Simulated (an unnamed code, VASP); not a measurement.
## MgSe in VASP and in the unnamed code

The input POSCAR:

```
MgSe
1.0
    0.0000000000      2.9735414855      2.9735414855
    2.9735414855      0.0000000000      2.9735414855
    2.9735414855      2.9735414855      0.0000000000
Mg Se
1 1
Direct
    0.0000000000      0.0000000000      0.0000000000
    0.2500000000      0.2500000000      0.2500000000
```

File INCAR.step1:

```
PREC = Accurate ; ENCUT = 520
EDIFF = 1E-5 ; ISMEAR = 0
SIGMA = 0.01 ; LREAL = F
LASPH = T ; NELM = 100
ALGO = Normal ; ISIF = 2
LWAVE = T ; NBANDS = 11
GGA = PE
```

INCAR.step2

```
PREC = Accurate ; ENCUT = 520
EDIFF = 1E-7 ; ISMEAR = 0
SIGMA = 0.01 ; LREAL = F
LASPH = T ; NELM = 100
ALGO = Normal ; ISIF = 2
LWAVE = F ; LCHARG = T
GGA = PE ; LHFCALC = T
AEXX = 0.15 ; HFSCREEN = 0.3
PRECFOCK = Normal ; LELF = T
LVHAR = T ; NBANDS = 11
ISTART = 1
```

The input KPOINTS:

```
regular mesh
0
Gamma
  4 4 4
```

Input for the unnamed code:

```yaml
crystal:
  lattice:
    - [0.0, 2.9735414855, 2.9735414855]
    - [2.9735414855, 0.0, 2.9735414855]
    - [2.9735414855, 2.9735414855, 0.0]
  atoms:
    - { symbol: Mg, position: [0.0, 0.0, 0.0] }
    - { symbol: Se, position: [0.25, 0.25, 0.25] }
kpoints:
  mp_grid: { grid: [4, 4, 4] }
hamiltonian:
  xc: { exchange: pbe, correlation: pbe, exx: { coeff: 0.15, omega: 0.3 } }
scf:
  occupations: { method: fixed }
  n_extra_bands: 4
output:
  forces: true
  stress: true
  eigenvalues: true
```

Alike in both runs: task single point; functional PBE-based screened hybrid; k mesh 4 × 4 × 4; no spin polarisation.

|  | VASP | unnamed code |
| --- | --- | --- |
| version | VASP 6.6.1 | unnamed code |
| potentials or method | VASP PAW PBE potentials, release 64 (Mg, Se) | plane waves |
| plane-wave cutoff (eV) | 520 | 420 |
| occupations | gaussian, width 0.01 eV | fixed |
| valence electrons in the cell | 8 | 26 |

The unnamed code gave:

| Quantity | Value |
| --- | --- |
| gap on the k mesh at the Fermi level (eV) | 3.11 |
| pressure (GPa) | 0.7 |

Question: Which values does VASP return?

Answer: gap on the k mesh at the Fermi level (eV): 3.10; pressure (GPa): 0.6.

The two sets of potentials don't hold the same shells in valence. The unnamed code warned: «stress_exchange_threshold_loose».

Caveats: the k mesh is coarse (spacing up to 0.46 Å⁻¹), so the values aren't converged; the PAW data sets were made with another functional, which shifts forces and pressure a little (VASP).

Run times:

- unnamed code: 5.2 s of wall time on 4 threads of an Arm Neoverse V2, started by `dft run input.yaml --threads 4 --pin off --max-ram 3686MiB --backend cpu --events-out ev --progress --plain --runs-dir out`.

Each run was timed once on a shared host, so it is rough. A run may also have computed things that aren't shown. The unnamed code was a development build. These times show the scale of the cost.
